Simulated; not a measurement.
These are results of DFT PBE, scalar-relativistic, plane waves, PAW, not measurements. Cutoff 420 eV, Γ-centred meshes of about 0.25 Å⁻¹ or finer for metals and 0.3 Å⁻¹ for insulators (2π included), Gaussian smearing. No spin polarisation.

These are static total energies at zero pressure.

Two relaxed structures of MgZr₄N₂:

A. Space group I4/mmm (No. 139), tetragonal, a = 3.272 Å, c = 21.963 Å. Around Mg lie 8 Zr at 3.13 Å and 4 Mg at 3.27 Å; Zr on its first site has 5 N at 2.26–2.32 Å and 12 Zr at 3.16–3.27 Å; Zr on its second site is surrounded by 1 N at 2.19 Å, 4 Mg at 3.13 Å and 8 Zr at 3.26–3.27 Å; N has 6 Zr at 2.19–2.32 Å.

B. Space group P-3m1 (No. 164), trigonal, a = 3.274 Å, c = 13.077 Å. Around Mg lie 6 Zr at 3.25 Å and 6 Mg at 3.27 Å; around Zr on its first site lie 3 N at 2.28 Å, 9 Zr at 3.15–3.27 Å and 3 Mg at 3.25 Å; Zr on its second site is surrounded by 3 N at 2.26 Å and 12 Zr at 3.15–3.34 Å; N is surrounded by 6 Zr at 2.26–2.28 Å.

Question: Which is lower in energy, and by how much?

Answer: They are level within the accuracy (2 meV/atom apart, with B the lower in these runs). A has space group I4/mmm (No. 139), 16.8 Å³/atom and no gap on its mesh; B has space group P-3m1 (No. 164), 17.3 Å³/atom and no gap. Both come from trial cells of a structure search, whose lowest cell (P6_3/mmc, 17.4 Å³/atom) lies 15 meV/atom below the lower of the two.

For metals, differences of a few meV/atom aren't resolved. Trial moments fell under 0.15 μB along the way in I4/mmm and P-3m1; another start might hold them. With atoms moved at random, B came back. A had no clear such test and can be a saddle point. Some candidate types were left out of the draw beforehand, so a known form may be missing.

Wall-clock times, where recorded: PBE single point (2 runs, 7 atoms), 21 to 77 s each; PBE cell relaxation (3 runs, 7 to 14 atoms), 2.6 to 9.1 min each. They ran on one thread of Arm Neoverse V2. Launch command: `dft run input.yaml --threads 1 --pin off --max-ram 2560MiB --backend cpu --events-out ev --progress --plain --runs-dir out`. This isn't a like-for-like benchmark. The hosts were shared with other jobs. The program was a development build.
